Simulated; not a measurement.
Mg started on a Hf site next to a Hf vacancy in orthorhombic Pca2_1 HfO2, 95 atoms, charge 0

Theory: DFT, PBEsol, PAW, plane waves.

Command:

```sh
dft run in.yaml --threads 8 --pin off --max-ram 118750MiB --runs-dir r --events-out ev --progress --plain --backend cuda --devices 0, --max-vram 170GiB
```

The input less its lattice and atoms (starting moments on atoms near the defect: 2 μB in all):

```yaml
crystal:
  symmetry: { detect: false }
kpoints:
  mp_grid: { grid: [1, 1, 1], shift: [0.25, 0.25, 0.25] }
hamiltonian:
  xc: pbesol
magnetization:
  spin_polarized: true
  initial_magnetization: 2
  spin_locking: { lock_magnetization: hard }
scf:
  occupations: { method: fermi_dirac, width: 0.01 }
relax:
  f_tol: 0.03
  max_steps: 80
  escape_saddle: false
  adjacent_minimum: "off"
output:
  forces: true
  eigenvalues: true
  populations: true
```

Start:

```xyz
95
Lattice="10.4566 0.0000 0.0000 0.0000 10.0346 0.0000 0.0000 0.0000 10.0831" Properties=species:S:1:pos:R:3 pbc="T T T"
Hf    0.1687    1.2859    1.2155
Hf    0.1872    1.3379    6.2550
Hf    0.1889    6.3455    1.2314
Hf    0.1612    6.3952    6.2702
Hf    5.4046    1.3104    1.2498
Hf    5.3863    1.3413    6.2701
Hf    5.4077    6.3803    1.2380
Hf    5.0508    3.6912    3.7723
Hf    5.0612    3.7169    8.7937
Hf    5.1078    8.6945    3.7682
Hf    5.0607    8.7172    8.8210
Hf   10.2646    3.6639    3.7659
Hf   10.2985    3.6805    8.7658
Hf   10.3025    8.6712    3.7659
Hf   10.2811    8.6853    8.8065
Hf    2.7981    3.6927    1.2356
Hf    2.7796    3.7024    6.2885
Hf    2.8050    8.7035    1.2529
Hf    2.7926    8.6809    6.3389
Hf    8.0233    3.6387    1.2639
Hf    8.0533    3.6612    6.2950
Hf    8.0453    8.7153    1.2611
Hf    8.0093    8.6509    6.3044
Hf    2.4613    1.3388    3.7372
Hf    2.4218    1.3009    8.7802
Hf    2.4586    6.3814    3.7640
Hf    2.4584    6.3610    8.8049
Hf    7.6633    1.3204    3.7588
Hf    7.6675    1.3507    8.8032
Hf    7.6964    6.3236    8.8263
Mg    5.3835    6.3803    6.2779
O     1.9454    0.3577    0.5498
O     1.9392    0.3511    5.5762
O     1.9339    5.3787    0.5563
O     1.9326    5.4102    5.5964
O     7.1708    0.3630    0.5241
O     7.1519    0.3568    5.6043
O     7.1351    5.3587    0.5348
O     7.1813    5.3689    5.5818
O     3.2984    4.6259    3.0710
O     3.3255    4.6658    8.0961
O     3.2993    9.6717    3.0220
O     3.2827    9.6880    8.0917
O     8.5189    4.6430    3.0924
O     8.5318    4.6565    8.1200
O     8.5233    9.6308    3.0439
O     8.5356    9.6297    8.0925
O     4.5168    4.6411    0.5342
O     4.5300    4.6819    5.5515
O     4.5404    9.6710    0.5493
O     4.5283    9.6438    5.6047
O     9.7596    4.6661    0.5351
O     9.7648    4.6538    5.6001
O     9.7671    9.6639    0.5183
O     9.7519    9.6947    5.5684
O     0.6817    0.3667    3.0867
O     0.6924    0.3696    8.0774
O     0.6444    5.3678    3.0784
O     0.6846    5.4234    8.1146
O     5.9259    0.3594    3.0951
O     5.9300    0.3465    8.1070
O     5.8973    5.3826    3.0329
O     5.9363    5.3338    8.1150
O     3.9989    2.3226    2.5110
O     3.9574    2.3130    7.5192
O     3.9751    7.3053    2.4848
O     4.0057    7.3110    7.5668
O     9.2179    2.3065    2.5418
O     9.2304    2.2887    7.5998
O     9.2251    7.2891    2.4932
O     9.2413    7.3028    7.5742
O     1.4077    2.7202    2.5188
O     1.3899    2.6897    7.5735
O     1.3814    7.7284    2.5036
O     1.4012    7.7553    7.5437
O     6.6518    2.7123    2.5405
O     6.6311    2.6948    7.5569
O     6.6113    7.7530    2.5571
O     6.5722    7.7573    7.5161
O     1.2134    2.7200    5.0431
O     1.2377    2.7049   10.0758
O     1.2104    7.6983    5.0208
O     1.2107    7.7148   10.0315
O     6.4614    2.6969    5.0423
O     6.4790    2.6772   10.0693
O     6.4769    7.7346    5.0373
O     6.4713    7.7151   10.0587
O     3.8337    2.2841    5.0510
O     3.8425    2.3165   10.0812
O     3.8081    7.3250    5.0166
O     3.8248    7.2962   10.0678
O     9.0479    2.3132    5.0172
O     9.0648    2.3160    0.0004
O     9.0858    7.3413    5.0545
O     9.0547    7.3178    0.0106
```

Steps:

```tsv
step	energy less the first (eV)	largest force component (eV/Å)
start	0.000	1.880
1	-1.406	0.842
2	-1.788	0.550
3	-2.039	0.285
4	-2.120	0.399
5	-2.155	0.230
6	-2.181	0.054
7	-2.183	0.087
8	-2.186	0.024
```

End:

```xyz
95
Lattice="10.4566 0.0000 0.0000 0.0000 10.0346 0.0000 0.0000 0.0000 10.0831" Properties=species:S:1:pos:R:3 pbc="T T T"
Hf    0.1756    1.3275    1.2307
Hf    0.2146    1.3227    6.2882
Hf    0.1812    6.3736    1.2142
Hf    0.1941    6.3699    6.2561
Hf    5.4088    1.2955    1.2694
Hf    5.4313    1.3185    6.3045
Hf    5.4074    6.3815    1.2016
Hf    5.1003    3.5874    3.7814
Hf    5.0504    3.6160    8.8194
Hf    5.0594    8.6547    3.7395
Hf    5.0380    8.6498    8.7444
Hf   10.3427    3.6973    3.7995
Hf   10.3088    3.6829    8.8285
Hf   10.2969    8.6792    3.6987
Hf   10.2628    8.6757    8.7783
Hf    2.8011    3.6689    1.2063
Hf    2.8255    3.6700    6.2983
Hf    2.8066    8.6872    1.2044
Hf    2.7964    8.6712    6.2710
Hf    7.9912    3.6860    1.1862
Hf    8.0677    3.5706    6.3612
Hf    8.0281    8.6231    1.2811
Hf    7.9669    8.6607    6.2316
Hf    2.4602    1.3407    3.7489
Hf    2.4485    1.3223    8.8020
Hf    2.4600    6.4275    3.7442
Hf    2.4606    6.3638    8.7629
Hf    7.6856    1.3473    3.7763
Hf    7.6741    1.2750    8.8534
Hf    7.6621    6.3678    8.7355
Mg    5.2662    6.4796    6.2450
O     1.9148    0.3688    0.5509
O     1.9327    0.3530    5.5654
O     1.9365    5.3728    0.5338
O     1.9399    5.3486    5.5558
O     7.1646    0.3388    0.5911
O     7.1964    0.4085    5.6243
O     7.1618    5.3929    0.5561
O     6.8247    5.2392    6.2827
O     3.3700    4.6823    3.0737
O     3.2980    4.6217    8.1124
O     3.3135    9.6990    3.0236
O     3.2958    9.6727    8.1096
O     8.5118    4.3919    3.0860
O     8.5529    4.6202    8.1772
O     8.5573    9.7256    3.0361
O     8.5307    9.6526    8.0929
O     4.5191    4.6585    0.5038
O     4.5843    4.6824    5.5637
O     4.5431    9.6624    0.5225
O     4.5613    9.6697    5.6228
O     9.7766    4.6533    0.5569
O     9.6710    4.7054    5.5866
O     9.7660    9.6871    0.5044
O     9.7611    9.6521    5.5759
O     0.6849    0.4088    3.0599
O     0.6956    0.3479    8.1065
O     0.6984    5.3948    3.0665
O     0.7011    5.3638    8.0745
O     5.9023    0.4112    3.1440
O     5.9112    0.3533    8.1323
O     5.6705    5.3146    2.9559
O     5.9096    5.3709    8.2841
O     4.0028    2.3134    2.4996
O     4.0114    2.2810    7.5429
O     3.9626    7.3061    2.4586
O     3.9355    7.3204    7.5262
O     9.2427    2.3554    2.5423
O     9.2585    2.2897    7.5732
O     9.3412    7.4204    2.4179
O     9.2009    7.2892    7.5020
O     1.4200    2.7501    2.5239
O     1.4072    2.6934    7.5489
O     1.4201    7.7567    2.4861
O     1.3506    7.7297    7.5195
O     6.6310    2.6947    2.5087
O     6.6370    2.6683    7.6028
O     6.4811    7.8495    2.4331
O     6.5809    7.7737    7.5114
O     1.2581    2.7208    5.0575
O     1.2349    2.7054   10.0792
O     1.2439    7.7258    4.9996
O     1.2411    7.7327   10.0395
O     6.5114    2.7456    5.0654
O     6.4371    2.6792    0.0151
O     6.4677    7.8315    5.0057
O     6.4846    7.7379   10.0215
O     3.8670    2.2900    5.0325
O     3.8375    2.2855   10.0701
O     3.7965    7.3946    4.9640
O     3.8571    7.3143   10.0384
O     9.1415    2.2558    5.0506
O     9.0720    2.2985    0.0016
O     9.1865    7.4394    5.0261
O     9.0765    7.2974   10.0246
```

The run converged.

Time: 26 s of wall time on one NVIDIA GB200 with 8 processor threads, on a host shared with other runs; peak host memory 3.7 GiB.

Q: How much energy did the relaxation gain, and which atom moved most?

A: 2.19 eV in 8 steps, from a start with small random displacements; atom 39 (O) moved 0.80 Å, the median atom 0.05 Å (drift of the whole cell removed).

The moment started at 2 μB and ended at 2.0 μB; no other spin state is shown. The program warned that the state may not be the lowest. The one k point has no symmetry partners, which can distort the end along one axis.
